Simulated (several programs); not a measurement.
**Many methods on one cell: MoSe2 (2H-MoS2 type)**

Measured values to be reproduced:
- volume: 20.18 Å³ an atom (from the lattice constants; a, hexagonal cell; a printed reference work on crystal structures and lattice constants of layered hexagonal compounds)

MoSe2 built on the 2H-MoS2 prototype, relaxed with r2SCAN+rVV10 in the unnamed code, was computed with several methods. Space group P6_3/mmc (No. 194), hexagonal; a = 3.305 Å, c = 13.088 Å in the conventional setting, 20.64 Å³ an atom. Mo is surrounded by 6 Se at 2.53 Å; Se is surrounded by 3 Mo at 2.53 Å. Calculated for a static, non-magnetic cell.

```
CELL_PARAMETERS angstrom
3.30540 0.00000 0.00000
-1.65270 2.86256 0.00000
0.00000 0.00000 13.08783
ATOMIC_POSITIONS crystal
Mo 0.33333 0.66667 0.25000
Mo 0.66667 0.33333 0.75000
Se 0.66667 0.33333 0.37663
Se 0.66667 0.33333 0.12337
Se 0.33333 0.66667 0.87663
Se 0.33333 0.66667 0.62337
```

Gaps and times are for a single point on this cell; volume and bulk modulus come from each method's own relaxation or energy curve at fixed shape, which is too stiff where a cell has free coordinates or axes. Times are rough, from shared hosts (AMD EPYC 7R13 Processor; Arm Neoverse N1; Intel Xeon Platinum 8488C), and each method has its own mesh and cell size. A double dagger marks a value from a curve with shape and coordinates held. PM7 (MOPAC), GFN1-xTB (tblite), GFN2-xTB (tblite) treat a cluster of cells at its zone centre, which samples few k points: where these miss a band edge, the gap comes out too large for that reason alone. Gaps from k meshes are read at a limited set of points (mesh, symmetry points, PBE's band edges), so each method's own least gap may be somewhat smaller. xTB and the PM methods were fitted mostly to molecules, and can miss a solid's gap by electronvolts. Minimal bases can be far off for gaps. Times of the plane-wave ladder aren't listed, since it ran on unlike processors and cards. Curves at held shape can't give the bulk modulus of a layered or molecular crystal, so none is listed. d marks a direct gap, i an indirect one (no mark: not told apart), a dash a value that wasn't computed or didn't pass its checks.

```csv
method,kind,gap (eV),own volume (Å³/atom),bulk modulus (GPa),atoms computed,processor time
PBE-D3(BJ),semilocal,–,19.74,–,6,–
r2SCAN+rVV10,semilocal,–,20.64,–,6,–
PBE-D4,semilocal,–,19.89,–,6,–
GFN1-xTB (tblite),tight binding,1.33,21.96‡,–,cluster,–
light PBE (260 eV and a coarse mesh),light plane-wave,0.90 i,–,–,6,6.6 s
LDA,semilocal,0.83 i,–,–,6,–
GFN2-xTB (tblite),tight binding,1.22,–,–,cluster,–
PBE,semilocal,0.89 i,–,–,6,–
PBE/SZV (CP2K),small basis,0.70 i,–,–,6,–
PBE0,hybrid,2.05 i,–,–,6,–
r2SCAN,semilocal,1.00 i,–,–,6,–
PM7 (MOPAC),semi-empirical,3.21,–,–,cluster,–
PBE+SOC,semilocal,0.88 i,–,–,6,–
PBE/DZVP (CP2K),small basis,0.90 i,21.25‡,–,6,–
LC-ωPBE,hybrid,5.37 i,–,–,6,–
HSE06,hybrid,1.39 i,–,–,6,–
DDH-PBE0,hybrid,1.22 i,–,–,6,–
```

Against HSE06 (1.39 eV) and with closed or daggered gaps left aside, the nearest gap at the points sampled is that of GFN1-xTB (tblite) (-0.06 eV) and the farthest that of LC-ωPBE (+3.98 eV). HSE06 is only a yardstick of convenience, and nearness to it can be luck.

Runs without a result: GLLB-SC (GPAW) (single point).

Comparison with experiment:
- Volume, measured 20.18 Å³ an atom: PBE-D3(BJ) -2.2 %, r2SCAN+rVV10 +2.3 %, PBE-D4 -1.4 %.
The calculations are for a static lattice; samples hold vibrations, temperature and, in optical gaps, excitons. A measured value is shown where most reports agree with it, and only for the quantities listed.

Only the rows marked +SOC include spin-orbit coupling.
